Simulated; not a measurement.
**Phonon-limited resistivity of LuAu (computed with an electronic-structure code)**

Space group Pm-3m (No. 221), 2 atoms in the cell of the first input below: a = 3.478 Å, b = 3.478 Å, c = 3.478 Å, α = 90.00°, β = 90.00°, γ = 90.00°.

The cell was built from a prototype of a structure type listed for this compound, relaxed without spin–orbit coupling to zero pressure (pressure 0.0 GPa with this functional, without spin–orbit coupling). Functional: PBEsol.

Input:

```yaml
crystal:
  lattice:
    - [3.4778895213, 0.0, 0.0]
    - [0.0, 3.4778895213, 0.0]
    - [0.0, 0.0, 3.4778895213]
  atoms:
    - { symbol: Lu, position: [0.0, 0.0, 0.0] }
    - { symbol: Au, position: [0.5, 0.5, 0.5] }
basis:
  ecutwfc: 420
  ecutrho_ratio: 4
kpoints:
  mp_grid: { grid: [10, 10, 10] }
hamiltonian:
  xc: pbesol
scf:
  occupations: { method: methfessel_paxton, width: 0.2 }
output: {}
phonons:
  supercell: [2, 2, 2]
  qpath:
    path:
      - [[0.0, 0.0, 0.0], [0.0, 0.5, 0.0], [0.5, 0.5, 0.0], [0.0, 0.0, 0.0], [0.5, 0.5, 0.5], [0.0, 0.5, 0.0]]
      - [[0.5, 0.5, 0.5], [0.5, 0.5, 0.0]]
    npoints: 6
  electrical_resistivity: { mesh: [20, 20, 20], temperatures: [50, 100, 200, 300, 500] }
  superconductivity: { mesh: [20, 20, 20], eliashberg_equations: false }
```

```bash
dft run input.yaml --threads 8 --pin off --max-ram 15360MiB --backend cpu --events-out ev --progress --plain --runs-dir out
```

Time: 38 s on 8 threads of AMD EPYC 9R45 96-Core Processor (Zen 5), on a shared host, peak memory 3.4 GiB.

λ_tr,xx from the finest mesh down: 0.549, 0.557, 0.370. The next coarser mesh moves the resistivity at 300 K by 6 % along the axis that moves most.

The run gives λ_tr,xx = 0.549 and a Drude plasma energy ħω_p,xx = 5.78 eV.

Estimate the resistivity along x at 300 K from the high-temperature formula.

ħ/τ = 2π λ_tr k_B T = 0.0892 eV and ρ = 1/(ε0 ω_p² τ) = 19.85 μΩ cm. The Boltzmann solution gives 18.76 μΩ cm, so the estimate is 6 % high.

```tsv
T (K)	ρ_xx (μΩ cm)	ρ_zz (μΩ cm)	formula, xx	R_H, field along x, y or z (10⁻¹¹ m³/C)
50	2.42	2.42	3.31	9.54
100	5.90	5.90	6.62	9.5
200	12.41	12.41	13.23	9.72
300	18.76	18.76	19.85	9.65
500	31.32	31.32	33.09	9.47
```

At 300 K the next coarser mesh moves R_H by up to 4 %.

At 50 K the solution is 0.73 times the linear formula, and at 500 K 0.95 times. The formula is meant for temperatures above the phonon energies and for bands that vary little within k_B T.

Caveats: no spin-orbit coupling, which matters for these elements; not converged in the fine mesh; small supercell, couplings not converged in it.
